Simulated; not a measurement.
# EuSe (rocksalt type): how the settings move a single-point run

Aim: see which settings change the result for EuSe (rocksalt type), by how much, and at what cost.

Method: reference: DFT, LDA, PAW with the program's default frozen-core files, scalar-relativistic.

3 further runs of the same task are left out: 2 that didn't finish, 1 set aside as unsound or not needed.

## 1. The structure to begin with

It takes space group Fm-3m (No. 225, cubic). The conventional cell has a = 4.342 Å, b = 4.342 Å, c = 4.342 Å, α = 90.00°, β = 90.00°, γ = 90.00°. Around Eu (site symmetry m-3m) lie 6 Se at 2.17 Å. Se (site symmetry m-3m) is surrounded by 6 Eu at 2.17 Å.

As a file:

```xyz
2
Lattice="0.0000 2.1709 2.1709 2.1709 0.0000 2.1709 2.1709 2.1709 0.0000" Properties=species:S:1:pos:R:3 pbc="T T T"
Eu    0.0000    0.0000    0.0000
Se    2.1709    2.1709    2.1709
```

## 2. Reference

input.yaml

```yaml
crystal:
  lattice:
    - [0.0, 2.170918588, 2.170918588]
    - [2.170918588, 0.0, 2.170918588]
    - [2.170918588, 2.170918588, 0.0]
  atoms:
    - { symbol: Eu, position: [0.0, 0.0, 0.0], spin: 7.0 }
    - { symbol: Se, position: [0.5, 0.5, 0.5] }
magnetization:
  spin_polarized: true
kpoints:
  mp_grid: { grid: [11, 11, 11] }
  band_path:
    path:
      - [0.0, 0.0, 0.0]
      - [0.5, 0.0, 0.5]
      - [0.625, 0.25, 0.625]
      - [0.375, 0.375, 0.75]
      - [0.0, 0.0, 0.0]
      - [0.5, 0.5, 0.5]
      - [0.5, 0.25, 0.75]
      - [0.5, 0.0, 0.5]
    npoints: 8
scf:
  occupations: { method: fermi_dirac, width: 0.08 }
hamiltonian:
  xc: lda
  pseudopotentials: { kind: paw }
output:
  forces: true
  stress: true
  eigenvalues: true
  populations: true
  dos: { projected: true, de: 0.2, e_range: [-14, 8] }
```

Run with:

```bash
$ dft run input.yaml --threads 1 --pin off --max-ram 3072MiB --backend cpu --events-out ev --progress --plain --runs-dir out
```

The main lines of its log:

```text
[...]
Basis set: ecut = 420 eV, 411 PW (Γ)
[...]
Magnetic group: BNS 225.116 (UNI 1618), of the structure as read, at distance tolerance 2.7e-5 Å
k-points: 56 of 1331
[...]
SCF iter   1: F=—  HF=-13938.713780 eV  |F-HF|=—  |Δ(HF+E_count)|=         —  Δρ=2.21e-1 (↑2.21e-1 ↓5.06e-2)  dr2=5.97e0  dr2_m=2.81e0  M=5.446 μB ∫|m|=5.489 μB  β_m=0.30  ethr=3.10e-3  ⟨swp⟩=6.0  Hψ=12937  notcnv=0
[...]
preconditioner: auto → Kerker (q_TF=auto, 2.954 Å⁻¹)  [metal: Δε(μ)=0.011 eV  Ē_g=14.097 eV  σ=0.080 eV  W_gap=0.03  n_scr=14 (ndim 8)  ℏωp=37.6 eV  f_vac=0.000  D(μ)=3.67/eV (n_scr^D=58)]
[...]
SCF iter   2: F=—  HF=-13936.655622 eV  |F-HF|=—  |Δ(HF+E_count)|=    2.06e0  Δρ=7.76e-2 (↑7.76e-2 ↓2.87e-2)  dr2=9.09e-1  dr2_m=3.00e-1  M=5.781 μB ∫|m|=5.832 μB  β_m=0.37  ethr=3.10e-3  ⟨swp⟩=3.8  Hψ=6397  notcnv=0  defer=105
[...]
SCF iter  11: F=—  HF=-13936.816787 eV  |F-HF|=—  |Δ(HF+E_count)|=   4.75e-9  Δρ=1.33e-5 (↑1.33e-5 ↓3.57e-6)  dr2=2.02e-8  dr2_m=1.12e-8  M=6.206 μB ∫|m|=6.237 μB  β_m=1.00  ethr=9.35e-11  ⟨swp⟩=3.4  Hψ=6249  notcnv=0  defer=108
SCF iter  12: F=-13936.816787 eV  HF=-13936.816787 eV  |F-HF|=1.31e-8  |Δ(HF+E_count)|=   1.20e-8  Δρ=9.81e-6 (↑9.81e-6 ↓1.59e-6)  dr2=1.46e-8  dr2_m=4.38e-9  M=6.206 μB ∫|m|=6.237 μB  ethr=6.11e-11  ⟨swp⟩=6.8  Hψ=12538  notcnv=0
[...]
SCF converged after 12 iterations
Magnetization: 6.2059 μB (19.6030 up, 13.3970 down)
[...]
Free energy (F): -13936.816787 eV
[...]
E sigma→0 (E₀):  -13936.798703 eV
[...]
Fermi energy:    32.796712 eV
[...]
  P = ⅓ Tr σ = 369.7118 GPa (3697.118 kbar)
[...]
```

It took 11 s on 1 thread of Arm Neoverse V2, shared host; peak memory 0.37 GiB.

## 3. Changing settings: xc revpbe

input.yaml, as its differences from that of step 2:

```diff
@@ -26,3 +26,3 @@
 hamiltonian:
-  xc: lda
+  xc: revpbe
   pseudopotentials: { kind: paw }
@@ -33,2 +33,5 @@
   populations: true
-  dos: { projected: true, de: 0.2, e_range: [-14, 8] }
+  write_density: true
+  write_potential: true
+  elf: true
+  volumetric_format: npy
```

Run with:

```bash
$ dft run input.yaml --threads 1 --pin off --max-ram 3072MiB --backend cpu --events-out ev --progress --plain --runs-dir out
```

The log of the run:

```text
Eu: projections on atomic orbitals take those of the free atom [Kr 4d10] 4f7 5s2 5p6 5d0 6s2, of charge +0.00 (hamiltonian.pseudopotentials.projection_atoms); the dataset's partial waves leave at most 1.0e-3 of an orbital's norm unspanned inside its sphere
Engine: dft
Pseudopotentials: kind: paw
Pseudopotential: Eu, paw, valence charge 17, recommended cutoff 420 eV (normal)
Pseudopotential: Se, paw, valence charge 16, recommended cutoff 420 eV (normal)
Functional definition: revPBE
  parameter kappa = 1.245
  parameter beta = 0.06672455060314922
  exchange = pbe_x(kappa = kappa, mu = beta*pi^2/3)
  correlation = pbe_c(beta = beta)
Crystal: 2 atoms, lattice volume = 20.463 Å³
Basis set: ecut = 420 eV, 411 PW (Γ), exchange–correlation on 48×48×48 points (8 copies of the dense FFT grid, shifted against one another)
Bands: 24, of which v1, the nominal top of the filled ones, is band 17 counted from 1 (16 counted from 0)
Symmetry: 48 space group operations
Space group: Fm-3m (ITA 225), of the structure as read, at distance tolerance 2.7e-5 Å
Magnetic group: BNS 225.116 (UNI 1618), of the structure as read, at distance tolerance 2.7e-5 Å
k-points: 56 of 1331
Non-local potential: Eu, projectors of the file, l = 0: 3, l = 1: 2, l = 2: 2, l = 3: 3
Non-local potential: Se, projectors of the file, l = 0: 2, l = 1: 2, l = 2: 3, l = 3: 1
PAW form: soft (Blöchl's): semilocal exchange-correlation on the pseudo side does not see the compensation charge
PAW frozen core: Eu, regenerated for the run's functional, and the local potential with it (the file was generated under x = pbe(κ = 0.804, μ = 0.2195149727645171), c = pbe(β = 0.06672455060314922))
PAW frozen core: Se, regenerated for the run's functional, and the local potential with it (the file was generated under x = pbe(κ = 0.804, μ = 0.2195149727645171), c = pbe(β = 0.06672455060314922))
PAW one-centre angular grid: Eu, 590 points (default); XC on 64 Gauss nodes
PAW one-centre angular grid: Se, 590 points (default); XC on 64 Gauss nodes
Initial density: superposition of atomic densities (chi_scale 0.1, normalization cell)
Starting moments: Σ|m| = 7 μB on 1 of 2 sites
Initial wavefunctions: pseudopotential atomic-orbital guess
Functional: x = revpbe(κ = 1.245, μ = 0.2195149727645171), c = pbe(β = 0.06672455060314922)
SCF iter   1: F=—  HF=-14234.066808 eV  |F-HF|=—  |Δ(HF+E_count)|=         —  Δρ=2.17e-1 (↑2.17e-1 ↓4.65e-2)  dr2=6.03e0  dr2_m=2.58e0  M=5.515 μB ∫|m|=5.565 μB  β_m=0.30  ethr=3.10e-3  ⟨swp⟩=6.0  Hψ=12966  notcnv=0
Mixer restart at iter 1: flushing history
preconditioner: auto → Kerker (q_TF=auto, 2.954 Å⁻¹)  [metal: Δε(μ)=0.005 eV  Ē_g=14.194 eV  σ=0.080 eV  W_gap=0.02  n_scr=14 (ndim 8)  ℏωp=37.6 eV  f_vac=0.000  D(μ)=3.50/eV (n_scr^D=58)]
spin=Collinear: Kerker preconditioning applied to the charge; magnetization (m = ρ↑ − ρ↓) channel mixes plain (no charge-response kernel on spin).
SCF iter   2: F=—  HF=-14232.124599 eV  |F-HF|=—  |Δ(HF+E_count)|=    1.94e0  Δρ=7.77e-2 (↑7.77e-2 ↓2.85e-2)  dr2=9.46e-1  dr2_m=2.80e-1  M=5.819 μB ∫|m|=5.879 μB  β_m=0.37  ethr=3.10e-3  ⟨swp⟩=3.8  Hψ=6388  notcnv=0  defer=107
SCF iter   3: F=—  HF=-14231.826621 eV  |F-HF|=—  |Δ(HF+E_count)|=   2.98e-1  Δρ=1.97e-2 (↑1.97e-2 ↓1.67e-2)  dr2=1.09e-1  dr2_m=1.61e-2  M=5.948 μB ∫|m|=6.005 μB  β_m=0.53  ethr=2.87e-3  ⟨swp⟩=2.1  Hψ=3830  notcnv=0  defer=107
SCF iter   4: F=—  HF=-14231.987453 eV  |F-HF|=—  |Δ(HF+E_count)|=   1.61e-1  Δρ=2.22e-2 (↑2.22e-2 ↓5.50e-3)  dr2=4.84e-2  dr2_m=3.24e-2  M=6.098 μB ∫|m|=6.144 μB  β_m=0.76  ethr=3.31e-4  ⟨swp⟩=3.1  Hψ=5466  notcnv=0  defer=107
SCF iter   5: F=—  HF=-14232.197525 eV  |F-HF|=—  |Δ(HF+E_count)|=   2.10e-1  Δρ=1.74e-2 (↑1.74e-2 ↓3.13e-3)  dr2=4.02e-2  dr2_m=1.69e-2  M=6.178 μB ∫|m|=6.217 μB  β_m=0.88  ethr=1.47e-4  ⟨swp⟩=2.8  Hψ=5115  notcnv=0  defer=106
SCF iter   6: F=—  HF=-14232.327585 eV  |F-HF|=—  |Δ(HF+E_count)|=   1.30e-1  Δρ=9.36e-3 (↑9.36e-3 ↓1.31e-3)  dr2=1.46e-2  dr2_m=3.83e-3  M=6.228 μB ∫|m|=6.267 μB  β_m=0.81  ethr=1.22e-4  ⟨swp⟩=3.2  Hψ=6038  notcnv=0  defer=106
SCF iter   7: F=—  HF=-14232.360576 eV  |F-HF|=—  |Δ(HF+E_count)|=   3.30e-2  Δρ=4.33e-3 (↑4.33e-3 ↓9.76e-4)  dr2=3.99e-3  dr2_m=6.03e-4  M=6.245 μB ∫|m|=6.285 μB  β_m=0.90  ethr=4.41e-5  ⟨swp⟩=2.6  Hψ=5308  notcnv=0  defer=106
SCF iter   8: F=—  HF=-14232.368704 eV  |F-HF|=—  |Δ(HF+E_count)|=   8.13e-3  Δρ=6.26e-4 (↑6.26e-4 ↓4.54e-4)  dr2=2.41e-5  dr2_m=4.88e-5  M=6.249 μB ∫|m|=6.291 μB  β_m=0.95  ethr=1.21e-5  ⟨swp⟩=2.4  Hψ=5437  notcnv=0  defer=107
SCF iter   9: F=—  HF=-14232.368671 eV  |F-HF|=—  |Δ(HF+E_count)|=   3.28e-5  Δρ=1.26e-4 (↑1.26e-4 ↓6.81e-5)  dr2=3.53e-6  dr2_m=3.34e-7  M=6.252 μB ∫|m|=6.293 μB  β_m=0.98  ethr=7.30e-8  ⟨swp⟩=2.1  Hψ=4661  notcnv=0  defer=107
SCF iter  10: F=—  HF=-14232.371397 eV  |F-HF|=—  |Δ(HF+E_count)|=   2.73e-3  Δρ=1.39e-5 (↑1.39e-5 ↓1.26e-5)  dr2=3.56e-8  dr2_m=1.52e-8  M=6.252 μB ∫|m|=6.294 μB  β_m=0.99  ethr=1.07e-8  ⟨swp⟩=2.1  Hψ=4139  notcnv=0  defer=107
SCF iter  11: F=—  HF=-14232.371397 eV  |F-HF|=—  |Δ(HF+E_count)|=   1.23e-8  Δρ=6.27e-6 (↑6.27e-6 ↓2.19e-6)  dr2=6.58e-9  dr2_m=1.33e-9  M=6.252 μB ∫|m|=6.294 μB  β_m=0.99  ethr=1.08e-10  ⟨swp⟩=2.2  Hψ=4655  notcnv=0  defer=107
SCF iter  12: F=-14232.371397 eV  HF=-14232.371397 eV  |F-HF|=1.26e-8  |Δ(HF+E_count)|=   1.09e-8  Δρ=8.51e-6 (↑8.51e-6 ↓1.40e-6)  dr2=1.27e-8  dr2_m=2.79e-9  M=6.252 μB ∫|m|=6.294 μB  ethr=1.99e-11  ⟨swp⟩=10.3  Hψ=19091  notcnv=0
SCF 1 converged in 12 iterations: F = -14232.371397 eV  dr2 = 1.27e-8
NSCF: frozen V_eff on 57 k-points
SCF converged after 12 iterations
Magnetization: 6.2525 μB (19.6262 up, 13.3738 down)
Absolute magnetization: 6.2896 μB (∫|ρ↑−ρ↓|, with the PAW one-centre terms)
Spin contamination: 0.0696 ħ² per cell (⟨S²⟩ above its minimum at these occupations)
Per-site moments (μB) at R_I (Å): [(5.7516730793885245, 0.8955039175500001), (0.0036793600845298415, 0.8955039175500001)]
Free energy (F): -14232.371397 eV
Harris-Foulkes:  -14232.371397 eV  (|F-HF|=1.26e-8)
Internal energy: -14232.338708 eV  (E = F + TS)
E sigma→0 (E₀):  -14232.355052 eV
Entropy (-TS):   -0.032689 eV (-16.344 meV/atom)
Fermi energy:    33.214205 eV
--- Per-component energies (eV) ---
  E_band       = 337.211126
  E_kinetic    = 571.022385
  E_local      = -2050.165444  (includes V_loc(G=0)·N_el)
  E_nonlocal   = -175.352926
  E_hartree    = 1153.161894
  E_xc         = -319.853112
  E_vxc        = -351.616573  (∫ρ·V_xc dr)
  E_paw        = -8284.295942  (= ΣΔE_a)
  E_vpaw       = 37.004434  (= ΣTr[D̂ρ^β])
  E_aug_tail   = -0.000543  (compensation charges beyond the density's cutoff)
  E_ewald      = -5126.566388
  E_core_change = -0.288633  (= ΣΔE_core)
  E_smearing   = -0.032689  (= −TS)
  E_closure    = 0.000000  (closes the sum)
  Σ components = -14232.371397   (vs F -14232.371397, Δ=0.00e0)
--- Forces (eV/Å), atoms counted from 1 ---
  atom   1  Eu    -0.00000000    -0.00000000     0.00000000
  atom   2  Se    -0.00000000    -0.00000000     0.00000000
  max |Σ_I F_I| component: 7.03e-30 eV/Å
--- Stress (GPa, compression-positive) ---
      397.110436       0.000000       0.000000
       -0.000000     397.110436      -0.000000
       -0.000000      -0.000000     397.110436
  P = ⅓ Tr σ = 397.1104 GPa (3971.104 kbar)
--- Band table (eV; the first three rows and the last of 112) ---
  k-point 0 ↑: bands = ["-16.0872", "-16.0872", "-16.0097", "-16.0097", "-16.0097", "-9.3092", "13.3406", "13.3406", "13.3406", "17.7976", "29.6738", "29.6738", "29.6738", "31.4064", "31.9094", "31.9094", "31.9094", "32.8071", "32.8071", "32.8071", "34.7513", "34.7513", "36.9409", "36.9409"]
  k-point 1 ↑: bands = ["-16.0879", "-16.0879", "-16.0095", "-16.0088", "-16.0088", "-9.2405", "12.4588", "13.3307", "13.3307", "18.6955", "29.3005", "29.3082", "29.3082", "30.9679", "31.8991", "31.8991", "32.3332", "32.8101", "32.9564", "32.9564", "34.1472", "34.1472", "36.9641", "38.4659"]
  k-point 2 ↑: bands = ["-16.0899", "-16.0899", "-16.0089", "-16.0065", "-16.0065", "-9.0502", "10.8340", "13.3063", "13.3063", "20.3448", "28.2984", "28.3815", "28.3815", "30.7822", "31.8870", "31.8870", "32.6646", "32.8179", "32.8512", "32.8512", "34.4686", "34.4686", "37.0886", "41.2478"]
  k-point 55 ↓: bands = ["-16.1369", "-16.0895", "-16.0075", "-16.0038", "-15.9924", "-5.2522", "11.0328", "11.5012", "12.5081", "20.9250", "27.4095", "31.2936", "32.2654", "34.3391", "35.0095", "36.2407", "36.3303", "36.5677", "37.1256", "37.1293", "39.9358", "40.5903", "44.2167", "44.7688"]
--- Löwdin populations: 2 sites ---
  site symbol       q [e]    m [muB]
     0     Eu     18.7218     6.3329
     1     Se     14.1966    -0.0875
  spilling = 0.002473 (of n_electrons = 33.000000)
```

Wall time 10 s (1 thread of Arm Neoverse V2, shared host); peak memory 0.38 GiB.

Total energies don't compare across a change of functional; the pressure goes from 369.7 to 397.1 GPa and the absolute moment goes from 6.23 to 6.29 μB. At this fixed cell a higher pressure means that this functional prefers a larger volume than the reference.

## 4. Side by side

```tsv
run	ending	energy change	pressure (GPa)	abs. moment (μB)	force (eV/Å)	cycles	time
reference	converged	-	369.7	6.23	0.00	12	11 s
1: xc revpbe	converged	not comparable	397.1	6.29	0.00	12	10 s
```

Times don't compare one to one where runs were asked for different outputs or read a saved state (see the inputs); cycles may leave out searches for a lower state.

Residual by cycle in the longest SCF loop of each run; runs are numbered as in the table. The quantity is the density residual dr2, in eV.

```tsv
cycle	reference	run 1
1	5.97	6.03
2	0.909	0.946
3	0.113	0.109
4	0.0509	0.0484
5	0.0419	0.0402
6	0.014	0.0146
7	0.00445	0.00399
8	1.2e-4	2.4e-5
9	1.5e-6	3.5e-6
10	3.1e-8	3.6e-8
11	2.0e-8	6.6e-9
12	1.5e-8	1.3e-8
```

**Reading.** Total energies don't compare across a change of functional; the pressure goes from 369.7 to 397.1 GPa and the absolute moment goes from 6.23 to 6.29 μB. At this fixed cell a higher pressure means that this functional prefers a larger volume than the reference. The structure is not at rest: the sound run finds 370 GPa, so these are no properties of the relaxed crystal. 
